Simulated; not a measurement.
**ZrCl: where the electrons are**

Computed with an electronic-structure code (DFT PBE, scalar-relativistic, plane waves, PAW, unless a step's input says otherwise).

## 1. The starting structure

It takes space group R-3m (No. 166, trigonal). Conventional cell: a = 3.410 Å, b = 3.410 Å, c = 26.660 Å, α = 90.00°, β = 90.00°, γ = 120.00°. Zr (site symmetry 3m) has 3 Zr at 2.87 Å and 3 Cl at 3.11 Å as nearest neighbours. Cl (site symmetry 3m) is surrounded by 3 Cl at 2.80 Å and 3 Zr at 3.11 Å.

Coordinates:

```cif
data_structure
_symmetry_space_group_name_H-M 'P 1'
_symmetry_Int_Tables_number 1
_cell_length_a 9.1021
_cell_length_b 9.1021
_cell_length_c 9.1021
_cell_angle_alpha 21.593
_cell_angle_beta 21.593
_cell_angle_gamma 21.593
_cell_volume 89.49
loop_
_atom_site_label
_atom_site_type_symbol
_atom_site_fract_x
_atom_site_fract_y
_atom_site_fract_z
_atom_site_occupancy
Zr1 Zr 0.12760 0.12760 0.12760 1
Zr2 Zr 0.87240 0.87240 0.87240 1
Cl1 Cl 0.37080 0.37080 0.37080 1
Cl2 Cl 0.62920 0.62920 0.62920 1
```

The structure comes from the Crystallography Open Database.

## 2. Self-consistent density

Input file input.yaml:

```yaml
crystal:
  lattice:
    - [1.705, 0.984382209, 8.8866666667]
    - [-1.705, 0.984382209, 8.8866666667]
    - [0.0, -1.9687644179, 8.8866666667]
  atoms:
    - { symbol: Zr, position: [0.1276, 0.1276, 0.1276] }
    - { symbol: Zr, position: [0.8724, 0.8724, 0.8724] }
    - { symbol: Cl, position: [0.3708, 0.3708, 0.3708] }
    - { symbol: Cl, position: [0.6292, 0.6292, 0.6292] }
basis:
  ecutwfc: 420
  fft_grid_basis: typed
kpoints:
  mp_grid: { grid: [9, 9, 9] }
hamiltonian:
  xc: pbe
scf:
  occupations: { method: gaussian, width: 0.05 }
output:
  forces: true
  stress: true
  eigenvalues: true
  bader: true
  write_density: true
  volumetric_format: npy
  elf: true
```

Launch:

```bash
$ dft run input.yaml --threads 1 --pin off --max-ram 2560MiB --backend cpu --events-out ev --progress --plain --runs-dir out
```

**Question.** How long does this run take on 1 thread of Intel Xeon Platinum 8375C at 2.90GHz (Ice Lake), shared host, and how much memory does it need?

About 50 s, with a peak of 0.65 GiB.
